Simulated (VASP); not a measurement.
Here is a VASP 6.6.1 calculation.

Contents of INCAR:

```
SYSTEM = CdO
PREC = Accurate
ENCUT = 520
EDIFF = 1E-7
ISMEAR = 0
SIGMA = 0.1
LREAL = .False.
LASPH = .True.
NELM = 80
ALGO = Normal
ISIF = 3
LWAVE = .False.
LCHARG = .False.
GGA = PE
IBRION = 2
NSW = 80
EDIFFG = -0.002
PSTRESS = 180.0
```

Contents of KPOINTS:

```
Automatic mesh
0
Gamma
  4 4 4
  0 0 0
```

File POSCAR:

```
CdO                                     
1.0
    2.8380993936      0.0000000000     -0.0000000000
    0.0000000000      2.8380993936      0.0000000000
    0.0000000000     -0.0000000000      2.8380993936
  Cd              O             
     1     1
Direct
     0.0000000000000000    0.0000000000000000    0.0000000000000000
     0.5000000000000000    0.5000000000000000    0.5000000000000000
```

Potentials or basis: VASP PAW PBE potentials, release 64 (Cd, O).

The run is started by

```bash
$ cat potpaw_PBE.64/Cd/POTCAR potpaw_PBE.64/O/POTCAR > POTCAR
$ mpirun -np 1 vasp_std > vasp.out
```

Task: What does it give for the relaxed volume?

Result: 11.44 Å³/atom.

Task: Estimate the space group after relaxing (to 0.05 Å).

Result: Pm-3m (No. 221).

Final structure:
```
Cd O
1.0
     2.83919    0.00000    0.00000
     0.00000    2.83919    0.00000
     0.00000    0.00000    2.83919
Cd O
1 1
Direct
  0.00000 0.00000 0.00000
  0.50000 0.50000 0.50000
```

Caveat: the k mesh is coarse (spacing up to 0.55 Å⁻¹), so the values aren't converged; the cell is relaxed towards a set pressure, so the enthalpy falls and the energy may rise.

Cost: the PBE cell relaxation behind this (2 atoms in its input) needed 8.2 s of wall time on one MPI rank of AMD EPYC 7R13 (Zen 3). The host was shared, so the time is rough.
